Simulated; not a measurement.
The calculation used DFT PBE, scalar-relativistic, plane waves, PAW. All cells share a 420 eV cutoff and Γ-centred k meshes spaced at most about 0.3 Å⁻¹ (about 0.25 or finer for metals, 2π included). No spin polarisation in the final relaxations.

Temperature and zero-point effects are left out. All come from trial cells, and lower structures may exist.

Question: Order these relaxed structures of Ge2As3 by energy, lowest first, with the energy over the lowest of them.
A.

```
CELL_PARAMETERS angstrom
3.74868 0.00000 0.00000
0.00000 3.74868 0.00000
0.00000 0.00000 7.26908
ATOMIC_POSITIONS crystal
Ge 0.00000 0.50000 0.50000
Ge 0.50000 0.00000 0.50000
As 0.50000 0.50000 0.00000
As 0.00000 0.00000 0.81288
As 0.00000 0.00000 0.18712
```

B.

```
CELL_PARAMETERS angstrom
3.37725 -1.91543 0.00000
3.37725 1.91543 0.00000
-2.28404 0.00000 7.88947
ATOMIC_POSITIONS crystal
Ge 0.59496 0.59496 0.30553
Ge 0.40504 0.40504 0.69447
As 0.00000 0.00000 0.50000
As 0.78625 0.78625 0.90290
As 0.21375 0.21375 0.09710
```

C.

```
CELL_PARAMETERS angstrom
4.80341 0.00000 0.00000
1.47041 4.91361 0.00000
2.33029 0.02486 5.18620
ATOMIC_POSITIONS crystal
Ge 0.79582 0.69050 0.71383
Ge 0.36393 0.46899 0.41675
As 0.34893 0.48194 0.97545
As 0.53222 0.92771 0.41258
As 0.95910 0.93086 0.98139
```

D.

```
CELL_PARAMETERS angstrom
5.25240 0.00000 0.00000
0.00000 5.25240 0.00000
0.00000 0.00000 5.03114
ATOMIC_POSITIONS crystal
Ge 0.50000 0.50000 0.50000
Ge 0.50000 0.50000 0.00000
As 0.00000 0.50000 0.00000
As 0.50000 0.00000 0.00000
As 0.00000 0.00000 0.00000
```

Answer: C (0 meV/atom), B (31 meV/atom), A (311 meV/atom), D (524 meV/atom). Forms: C P1; B C2/m; A P4/mmm; D P4/mmm. Counting As atoms around Ge (those within 1.25 times the shortest such distance or 1.15 times the sum of covalent radii, 1.27 where that leaves under three; a plus sign parts nearer from farther groups; the shortest distance is added where it exceeds 1.18 times the sum of covalent radii; a slash parts the counts of unlike sites): C has Ge 3/3+1; B has Ge 6; A has Ge 4 from 2.9 Å; D has Ge 4/8+8 from 3.6 Å. C holds Ge–Ge pairs (shortest 2.55 Å) and As–As units of three or more atoms (shortest 2.47 Å); D holds Ge–Ge chains (shortest 2.52 Å) (bonds between like non-metal atoms; other contacts aren't counted). Even the lowest lies +0.09 eV/atom against the elements.

In P1, C2/m, P4/mmm at 20.4 Å³/atom, P4/mmm at 27.8 Å³/atom an odd number of electrons in the primitive cell allows no gap without spin; a larger cell or a magnetic state could open one. A magnetic state wasn't ruled out in cells without spin, among them P1, C2/m, P4/mmm at 20.4 Å³/atom, P4/mmm at 27.8 Å³/atom. Cells relaxed within their symmetry can be saddle points. The P1 cell of Ge2As3 came from shaking the P4/mmm one. Some structure types and database cells were kept out of the candidates from the start, so a known form may be missing.

Run times: 4 of the runs behind this (PBE cell relaxation; inputs of 5 atoms) took 81 s to 11 min of wall time each, on one thread of Intel Xeon 6975P-C (Granite Rapids). Launch command: `dft run input.yaml --threads 1 --pin off --max-ram 2560MiB --backend cpu --events-out ev --progress --plain --runs-dir out`. The hosts were shared, so the times are rough. The program was a development build.
